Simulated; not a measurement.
Structures of MgTe3: which is lowest?

Plane-wave DFT with scalar-relativistic PAW potentials, cutoff 420 eV, Γ-centred meshes chosen by cell and gap, Gaussian smearing with energies taken to zero width. Every cell was relaxed (cell and atoms) in a run of its own, within the symmetry of its start. Functional: PBE.

Relaxed structures (starts from databases or built by putting these elements on another compound's sites):
A. Fm-3m, 4 atoms in the computed cell, a = 7.597 Å; sites (symmetry × multiplicity) Mg m-3m × 4, Te -43m × 8 + m-3m × 4; start: built
B. P6_3/mmc, 8 atoms in the computed cell, a = 4.953 Å, c = 12.373 Å; sites (symmetry × multiplicity) Mg -6m2 × 2, Te -6m2 × 2 + 3m. × 4; start: built

Rank them by energy. Could pressure change the order?

| structure | group | E − E(lowest) (meV/atom) | V (Å³/atom) | gap on mesh (eV) |
| --- | --- | --- | --- | --- |
| B | P6_3/mmc | 0.0 | 32.86 | 0.00 |
| A | Fm-3m | 283 | 27.40 | 0.00 |

B is lowest, 283 meV/atom under A. A is denser by 5.46 Å³/atom, so pressure favours it: ΔE/ΔV, with ΔE in eV and 1 eV/Å³ = 160.2 GPa, gives about 8 GPa for equal enthalpy if both cells were rigid, a rough figure since the two compress differently. Other structures may lie lower than all of these, and vibrations aren't counted.

Spin-orbit coupling is left out, which matters for the bands of heavy elements.

Timing: of two timed runs behind this (PBE cell relaxation; inputs of 4 to 8 atoms), the shorter took 48 s of wall time and the longer 3.1 min, on one thread of AMD EPYC 7R43 (Zen 3) or Intel Xeon 6975P-C (Granite Rapids). Launch command: `dft run input.yaml --threads 1 --pin off --max-ram 2560MiB --backend cpu --events-out ev --progress --plain --runs-dir out`. The hosts were shared, and the program was a development build.
